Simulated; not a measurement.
**Trial structures of GeWCl₃: starts and ends**

Computed with an electronic-structure code, DFT PBE, scalar-relativistic, plane waves, PAW. Settings: cutoff 420 eV, Γ-centred meshes spaced at most about 0.3 Å⁻¹, and about 0.25 Å⁻¹ or finer for metals (2π included), Gaussian smearing. Collinear spin in cells that started with moments and kept them past the coarse steps, no spin elsewhere.

Each guess was relaxed in cell and atoms at zero pressure, within the symmetry of its start. Temperature and zero-point effects are left out. Coordination counts Cl atoms around Ge and W (those within 1.25 times the shortest such distance or 1.15 times the sum of covalent radii, 1.27 where that leaves under three; a plus sign parts nearer from farther groups; the shortest distance is added where it exceeds 1.18 times the sum of covalent radii).

```csv
guess,made from,start group,V start (Å³/atom),end group,V end (Å³/atom),coordination at the end,gap on mesh (eV),largest moment (μB),E over the lowest end (meV/atom)
1,KHgF3 type,Cmmm,21.5,Cmmm,27.1,"Ge 6, W 2+8 from 3.2 Å",0,3.8,396
2,KAgCl3 type,P4mm,23.2,P4mm,33.6,"Ge 1+4, W 4",0,3.0,67
3,random cell,P-62m,26.4,P-62m,47.4,"Ge 3, W 6 from 3.5 Å",0,2.7,449
4,RbNO3 type,R32,31.0,?,?,?,?,?,?
5,random cell,Pm-3m,23.8,Pm-3m (cubic perovskite),27.2,"Ge 6, W 12 from 3.6 Å",0,4.3,416
6,random cell,Pm-3m,26.9,Pm-3m (cubic perovskite),22.8,"Ge 12 from 3.4 Å, W 6",0,1.0,0
```

Guess 4 as it starts:

```cif
data_structure
_symmetry_space_group_name_H-M 'P 1'
_symmetry_Int_Tables_number 1
_cell_length_a 5.4266
_cell_length_b 5.4266
_cell_length_c 5.4266
_cell_angle_alpha 81.700
_cell_angle_beta 81.700
_cell_angle_gamma 81.700
_cell_volume 155.22
loop_
_atom_site_label
_atom_site_type_symbol
_atom_site_fract_x
_atom_site_fract_y
_atom_site_fract_z
_atom_site_occupancy
Ge1 Ge 0.50000 0.50000 0.50000 1
W1 W 0.00000 0.00000 0.00000 1
Cl1 Cl 0.00000 0.79343 0.20657 1
Cl2 Cl 0.20657 0.00000 0.79343 1
Cl3 Cl 0.79343 0.20657 0.00000 1
```

Problem. Predict the end of this guess and its energy over the lowest end.

Solution. It ends in space group R32 (No. 155), with a = 6.437 Å, c = 12.084 Å, 28.9 Å³/atom and no gap, with moments up to 1.7 μB. It lies 31 meV/atom over the lowest end, above guess 6 and below guess 2. Counting Cl atoms around Ge and W, this end has Ge 6 from 2.9 Å, W 3 and the lowest (guess 6) has Ge 12 from 3.4 Å, W 6.

```cif
data_structure
_symmetry_space_group_name_H-M 'R32:H'
_symmetry_Int_Tables_number 155
_cell_length_a 6.4373
_cell_length_b 6.4373
_cell_length_c 12.0836
_cell_angle_alpha 90.000
_cell_angle_beta 90.000
_cell_angle_gamma 120.000
_cell_volume 433.64
loop_
_atom_site_label
_atom_site_type_symbol
_atom_site_symmetry_multiplicity
_atom_site_Wyckoff_symbol
_atom_site_fract_x
_atom_site_fract_y
_atom_site_fract_z
_atom_site_occupancy
Ge1 Ge 3 b 0.33333 0.66667 0.16667 1
W1 W 3 a 0.00000 0.00000 0.00000 1
Cl1 Cl 9 d 0.00000 0.63815 0.00000 1
```

The zero of energy is the elements' standard structures at the same level (Cl₂ as a molecule); no fitted shifts are applied.

Problem. Is the lowest end bound against the elements?

Solution. No: its formation energy is +0.37 eV/atom. It can't be a ground state, since the elements alone are lower.

No dispersion correction is applied, so the spacing and binding between layers, chains or molecules are poorly described (P4mm, P-62m), and this can change margins and order among such cells. Spin–orbit coupling, which can matter for W, is left out. The magnetic state reached may not be the lowest. Cells relaxed within their symmetry can be saddle points. A lower structure may well exist outside this small set. Some types were kept out of the candidates beforehand, so the set may lack a known form.

Cost: 6 of the runs behind this (PBE cell relaxation; inputs of 5 atoms) needed 37 s to 10 min of wall time each (median 3 min), on one thread of Intel Xeon Platinum 8259CL (Skylake/Cascade Lake). Launch command: `dft run input.yaml --threads 1 --pin off --max-ram 2560MiB --backend cpu --events-out ev --progress --plain --runs-dir out`. The hosts were shared, and the program was a development build.
